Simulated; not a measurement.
Input

```yaml
crystal:
  lattice:
    - [2.5032699062, 0.0, 0.0]
    - [-1.2516349531, 2.1678953313, 0.0]
    - [0.0, 0.0, 4.1687214673]
  atoms:
    - { symbol: C, position: [0.3333333333, 0.6666666667, 0.0627304278] }
    - { symbol: C, position: [0.6666666667, 0.3333333333, 0.5627304278] }
    - { symbol: C, position: [0.3333333333, 0.6666666667, 0.4372695722] }
    - { symbol: C, position: [0.6666666667, 0.3333333333, 0.9372695722] }
hamiltonian:
  xc: r2scan
  pseudopotentials:
    kind: paw
    paw:
      C: "pseudopotentials/C.paw"
basis:
  ecutwfc: 500
  fft_grid_basis: typed
kpoints:
  mp_grid: { grid: [13, 13, 7], shift: [0, 0, 0] }
magnetization:
  spin_polarized: false
scf:
  occupations: { method: fermi_dirac, width: 0.05 }
output:
  write_density: true
  write_potential: true
  elf: true
  volumetric_format: npy
```

Output

```
Engine: dft, x86_64-unknown-linux-gnu
Pseudopotentials: kind: paw
Pseudopotential: C, paw, valence charge 4, recommended cutoff 500 eV (meta_gga) 
Functional definition: r2SCAN
  parameter k0 = 0.174
  parameter k1 = 0.065
  parameter a1 = 4.9479
  exchange = r2scan_x(k0 = k0, k1 = k1, a1 = a1)
  correlation = r2scan_c
Crystal: 4 atoms, lattice volume = 22.623 Å³
Basis set: ecut = 500 eV, 573 PW (Γ), exchange–correlation on 80×80×128 points (64 copies of the dense FFT grid, shifted against one another)
Bands: 12, of which v1, the nominal top of the filled ones, is band 8 counted from 1 (7 counted from 0)
Symmetry: 24 space group operations
Space group: P63/mmc (ITA 194), of the structure as read, at distance tolerance 2.8e-5 Å
k-points: 84 of 1183
Non-local potential: C, projectors of the file, l = 0: 2, l = 1: 2, l = 2: 1
PAW form: soft (Blöchl's): semilocal exchange-correlation on the pseudo side does not see the compensation charge
PAW frozen core: C, regenerated for the run's functional (the file was generated under x = pbe(κ = 0.804, μ = 0.2195149727645171), c = pbe(β = 0.06672455060314922))
PAW one-centre angular grid: C, 302 points (default); XC on 239 of its mesh's 2573 points in the sphere
Initial density: superposition of atomic densities (neutral atoms: chi_scale 0, normalization atom), corrected by the library's trained network
Initial wavefunctions: pseudopotential atomic-orbital guess
Functional: x = r2scan, c = r2scan; τ floored in thin density (d = 2e-4 eV/Å³)
SCF iter   1: F=—  HF=-1006.000639 eV  |F-HF|=—  |Δ(HF+E_count)|=         —  Δρ=9.96e-3  dr2=7.80e-3  dr2_τ=7.65e-1  ethr=1.77e-3  ⟨swp⟩=6.0  Hψ=6061  notcnv=0
SCF iter   2: F=—  HF=-1006.112782 eV  |F-HF|=—  |Δ(HF+E_count)|=   1.12e-1  Δρ=5.88e-3  dr2=2.41e-3  dr2_τ=1.34e-4  ethr=4.88e-5  ⟨swp⟩=2.0  Hψ=2688  notcnv=0
SCF iter   3: F=—  HF=-1006.112727 eV  |F-HF|=—  |Δ(HF+E_count)|=   5.55e-5  Δρ=9.43e-4  dr2=6.56e-5  dr2_τ=1.63e-5  ethr=1.51e-5  ⟨swp⟩=2.1  Hψ=1685  notcnv=0
SCF iter   4: F=—  HF=-1006.112747 eV  |F-HF|=—  |Δ(HF+E_count)|=   2.05e-5  Δρ=1.19e-4  dr2=8.23e-7  dr2_τ=1.01e-7  ethr=4.10e-7  ⟨swp⟩=2.2  Hψ=1674  notcnv=0
iter 5 did not close the SCF: its close was put off for the readings that it lacked (scf_convergence_deferred on its scf_iter line)
SCF iter   5: F=-1006.112749 eV  HF=-1006.112749 eV  |F-HF|=3.52e-8  |Δ(HF+E_count)|=   1.29e-6  Δρ=2.38e-5  dr2=3.71e-8  dr2_τ=6.16e-9  ethr=5.15e-9  ⟨swp⟩=2.8  Hψ=1744  notcnv=0
SCF iter   6: F=-1006.112749 eV  HF=-1006.112749 eV  |F-HF|=1.05e-10  |Δ(HF+E_count)|=   3.89e-8  Δρ=1.64e-6  dr2=1.89e-10  dr2_τ=2.48e-11  ethr=2.32e-10  ⟨swp⟩=1.0  Hψ=3041  notcnv=0
SCF 1 converged in 6 iterations: F = -1006.112749 eV  dr2 = 1.89e-10
SCF converged after 6 iterations
Free energy (F): -1006.112749 eV
Harris-Foulkes:  -1006.112749 eV  (|F-HF|=1.05e-10)
Internal energy: -1006.112749 eV  (E = F + TS)
E sigma→0 (E₀):  -1006.112749 eV
Fermi energy:    15.479360 eV
--- Per-component energies (eV) ---
  E_band       = 61.111506
  E_kinetic    = 368.779496
  E_local      = -243.729999  (includes V_loc(G=0)·N_el)
  E_nonlocal   = 105.191804
  E_hartree    = 54.158509
  E_xc         = -191.867477
  E_vxc        = -265.141002  (∫ρ·V_xc dr)
  E_paw        = -402.897156  (= ΣΔE_a)
  E_vpaw       = -26.297091  (= ΣTr[D̂ρ^β])
  E_aug_tail   = 0.000017  (compensation charges beyond the density's cutoff)
  E_vtau       = 13.991306  (kinetic-family band-sum trace: ∫τ·v_τ [+ j·A + Jᵃ·Aᵃ] dr)
  E_ewald      = -695.648848
  E_core_change = -0.099095  (= ΣΔE_core)
  E_smearing   = -0.000000  (= −TS)
  E_closure    = -0.000000  (closes the sum)
  Σ components = -1006.112749   (vs F -1006.112749, Δ=0.00e0)
--- Band table (eV; the first three rows and the last of 84) ---
  k-point 0: bands = ["-9.3944", "-3.6512", "-0.7351", "10.3705", "10.3705", "13.1433", "13.6425", "13.6425", "18.8825", "18.8825", "19.2655", "22.1040"]
  k-point 1: bands = ["-9.2502", "-4.5245", "0.3859", "10.4851", "10.4851", "12.1556", "13.3841", "13.3841", "19.1647", "19.1647", "19.8372", "22.0906"]
  k-point 2: bands = ["-8.8190", "-5.8930", "2.4879", "9.9875", "10.8212", "10.8212", "12.7636", "12.7636", "19.8746", "19.8746", "20.8015", "22.0325"]
  k-point 83: bands = ["-1.5863", "-0.9464", "0.4080", "1.0307", "3.4642", "4.3288", "8.7620", "9.0811", "21.4069", "21.4966", "22.2972", "24.7033"]
```

Launched by

```sh
dft run input.yaml --threads 1 --pin off --max-ram 3584MiB --backend cpu --events-out ev --progress --plain --runs-dir out
```

On 1 thread of Intel(R) Xeon(R) Platinum 8259CL CPU @ 2.50GHz (Skylake/Cascade Lake) (shared host) this took about 4.2 s of wall time and 4.2 s of CPU time.
